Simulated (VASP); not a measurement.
Wanted: the native input for a VASP 6.6.1 run.

- Task: relaxation of cell and atoms
- Functional: PBE
- Potentials or basis: VASP PAW PBE potentials, release 64 (Ga_d, Bi_d, O)
- Cutoff: 520 eV
- k mesh: 4 × 4 × 2
- Occupations: gaussian, width 0.15 eV
- Spin: no spin polarisation
- Further INCAR settings: PREC = Normal; ALGO = Fast; EDIFF = 0.0001; IBRION = 2; EDIFFG = -0.08; NSW = 24; ISIF = 3

The structure of Ga3BiO4 lies in POSCAR:

```
Ga3BiO4
1.0
    3.5820529600      0.0000000000      0.0000000000
    0.0000000000      3.5820529600      0.0000000000
    0.0000000000      0.0000000000      8.4771335700
Ga Bi O
3 1 4
Direct
    0.0000000000      0.0000000000      0.7256186600
    0.0000000000      0.0000000000      0.2743813400
    0.5000000000      0.5000000000      0.0000000000
    0.5000000000      0.5000000000      0.5000000000
    0.0000000000      0.5000000000      0.8414371600
    0.5000000000      0.0000000000      0.1585628400
    0.0000000000      0.5000000000      0.1585628400
    0.5000000000      0.0000000000      0.8414371600
```

The cell was built by a generator and needn't be a form met in nature.

One way to write it, as run:

INCAR

```
PREC = Normal ; ENCUT = 520
EDIFF = 1E-4 ; ISMEAR = 0
SIGMA = 0.15 ; LREAL = F
LASPH = T ; NELM = 60
ALGO = Fast ; ISIF = 3
LWAVE = F ; LCHARG = F
GGA = PE ; IBRION = 2
NSW = 24 ; EDIFFG = -0.08
```

KPOINTS

```
regular mesh
0
Gamma
  4 4 2
```

Potentials or basis: VASP PAW PBE potentials, release 64 (Ga_d, Bi_d, O).

Launch:

```sh
$ cat potpaw_PBE.64/Ga_d/POTCAR potpaw_PBE.64/Bi_d/POTCAR potpaw_PBE.64/O/POTCAR > POTCAR
$ mpirun -np 1 vasp_std > vasp.out
```

Results of the run:

```
Relaxed volume                         : 14.70 Å³/atom
Relaxed cell                           : a = 3.615 Å, b = 3.615 Å, c = 8.998 Å, α = 90.00°, β = 90.00°, γ = 90.00°
Space group after relaxing (to 0.05 Å) : P4/mmm (No. 123)
Energy gained by relaxing              : 139.0 meV/atom
Ionic steps                            : 17
Pressure after relaxing                : -0.2 GPa
Largest force after relaxing           : 0.073 eV/Å
Band gap on the k mesh                 : none (metal or under the smearing width)
```

Caveat: the k mesh is coarse (spacing up to 0.44 Å⁻¹), so the values aren't converged; spin-orbit coupling is left out, which moves the levels of the heavy elements.

It took 5.7 min on 1 thread of AMD EPYC 7R13 Processor (Zen 3), on a shared host, peak memory 0.16 GiB.
